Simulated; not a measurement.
These are results of DFT PBE, scalar-relativistic, plane waves, PAW, not measurements. The screen uses 420 eV, coarse Γ-centred meshes (up to 0.6 Å⁻¹ on the start cell), Gaussian smearing of 0.2 eV, tolerances of 0.08 eV/Å and 0.8 GPa and 16 steps at most, with the symmetry of each start kept. No spin polarisation. Energies are free energies per atom, good to about 0.1 eV/atom between metallic cells, end volumes are rough, and groups of ends are read at 0.1 Å.

Two unrelaxed guesses for SiB₆:

Cell 1.

```xyz
7
Lattice="0.0000 3.1816 3.1816 3.1816 0.0000 3.1816 3.1816 3.1816 0.0000" Properties=species:S:1:pos:R:3 pbc="T T T"
Si    0.0000    0.0000    0.0000
B     1.5908    1.5908    3.1816
B     1.5908    3.1816    1.5908
B     1.5908    1.5908    0.0000
B     1.5908    0.0000    1.5908
B     3.1816    1.5908    1.5908
B     0.0000    1.5908    1.5908
```

Cell 2.

```xyz
7
Lattice="4.1223 0.0000 0.0000 0.0000 4.1223 0.0000 0.0000 0.0000 4.1223" Properties=species:S:1:pos:R:3 pbc="T T T"
Si    0.0000    0.0000    0.0000
B     3.4826    2.0612    2.0612
B     0.6397    2.0612    2.0612
B     2.0612    3.4826    2.0612
B     2.0612    0.6397    2.0612
B     2.0612    2.0612    3.4826
B     2.0612    2.0612    0.6397
```

**Question.** Does the order of the two change on relaxation?

**Answer.** As given, cell 1 is lower by 0.21 eV/atom. Relaxed, cell 2 is lower by 0.81 eV/atom, so the order turns round. Cell 1 goes from Fm-3m at 9.2 Å³/atom to Fm-3m at 7.3 Å³/atom and gains 0.22 eV/atom. Cell 2 goes from Pm-3m at 10.0 Å³/atom to Pm-3m at 10.1 Å³/atom and gains 1.24 eV/atom. The closest pair in cell 1 goes from Si–B and B–B at 2.25 Å to Si–B and B–B at 2.09 Å. The closest pair in cell 2 goes from B–B at 1.28 Å to B–B at 1.66 Å. At the end: counting B atoms around Si (those within 1.25 times the shortest such distance or 1.15 times the sum of covalent radii; the shortest distance is added where it is long for a bond), cell 1 has Si 12 and cell 2 has Si 24 from 3.0 Å. Cell 2 holds B–B bonds in all directions (shortest 1.66 Å); in cell 1 the shortest B–B distance is 2.09 Å, near bonding range too.

Timing: of two of the runs behind this (PBE cell relaxation; inputs of 7 atoms), the shorter needed 5 s of wall time and the longer 10 s, on one thread of Intel Xeon at 2.7 GHz. Launch command: `dft run input.yaml --threads 1 --pin off --max-ram 2560MiB --backend cpu --events-out ev --progress --plain --runs-dir out`. The hosts were shared with other jobs. The program was a development build.
